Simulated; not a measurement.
KF as a honeycomb monolayer, relaxed with r2SCAN. In-plane lattice: a = 4.281 Å, b = 4.281 Å, γ = 120.0°; thickness between the outer nuclei 0.00 Å. K is surrounded by 3 F at 2.47 Å; F is surrounded by 3 K at 2.47 Å.

```xyz
2
Lattice="4.2810 0.0000 0.0000 -2.1405 3.7075 0.0000 0.0000 0.0000 24.6000" Properties=species:S:1:pos:R:3 pbc="T T F"
K     0.0000    2.4716    8.2000
F     2.1405    1.2358    8.2000
```
The sheet repeats along a and b alone.

4 runs of a PAW code on this cell differ in the functional (and in the settings that go with it). Levels are in eV from each run's valence top; v1 is the last filled band, c1 the first empty one.

Run A, mean stress 0.0 N/m (compression positive):

| point | v5 | v3 | v1 | c1 | c2 | c3 |
| --- | --- | --- | --- | --- | --- | --- |
| Γ | -10.31 | -0.29 | -0.14 | 6.52 | 7.07 | 7.44 |
| M | -10.38 | -0.37 | -0.04 | 9.05 | 9.45 | 9.45 |
| K | -10.46 | -0.37 | 0.00 | 9.45 | 9.94 | 10.03 |

Run B, mean stress -0.9 N/m (compression positive):

| point | v5 | v3 | v1 | c1 | c2 | c3 |
| --- | --- | --- | --- | --- | --- | --- |
| Γ | -9.88 | -0.30 | -0.13 | 5.06 | 6.08 | 6.62 |
| M | -9.94 | -0.39 | -0.04 | 7.51 | 8.03 | 8.09 |
| K | -10.03 | -0.39 | 0.00 | 7.80 | 8.41 | 8.43 |

Run C, mean stress +0.3 N/m (compression positive):

| point | v5 | v3 | v1 | c1 | c2 | c3 |
| --- | --- | --- | --- | --- | --- | --- |
| Γ | -10.06 | -0.28 | -0.14 | 4.83 | 5.68 | 6.28 |
| M | -10.12 | -0.37 | -0.04 | 7.33 | 7.77 | 7.83 |
| K | -10.20 | -0.36 | 0.00 | 7.80 | 8.13 | 8.23 |

Run D, mean stress +0.1 N/m (compression positive):

| point | v5 | v3 | v1 | c1 | c2 | c3 |
| --- | --- | --- | --- | --- | --- | --- |
| Γ | -10.24 | -0.30 | -0.13 | 7.23 | 7.78 | 8.21 |
| M | -10.31 | -0.39 | -0.05 | 9.81 | 10.15 | 10.19 |
| K | -10.40 | -0.40 | 0.00 | 10.37 | 10.65 | 10.73 |

Problem. Match the runs to LDA, PBE, r2SCANh, PBE0.

Solution. A is r2SCANh, B is LDA, C is PBE, D is PBE0. In order of the gap: PBE 4.83, LDA 5.06, r2SCANh 6.52, PBE0 7.23 eV.

The cell comes from a prototype generator: it can be a known phase or a hypothetical one. Spin polarisation is off.

The stress of a hybrid is loosely converged in these runs.

The meshes of the hybrids are coarse, so their gaps aren't converged to the digits shown.

Wall times with 2 atoms in the input: LDA single point, 5.3 s on 2 threads; PBE band structure, 9.1 s on 2 threads; r2SCAN relaxation, 10 s on one NVIDIA H100 GPU, with 2 threads; PBE relaxation, 19 s on one NVIDIA H100 GPU, with 2 threads; PBE0 single point, 25 s on one NVIDIA H100 GPU, with 2 threads; r2SCANh single point, 42 s on one NVIDIA H100 GPU, with 2 threads. They ran on 2 threads of AMD EPYC 7R13 (Zen 3), plus one NVIDIA H100 GPU for 4 of the runs. Each time covers all that its run computed. The hosts were shared with other jobs. The program was a development build.
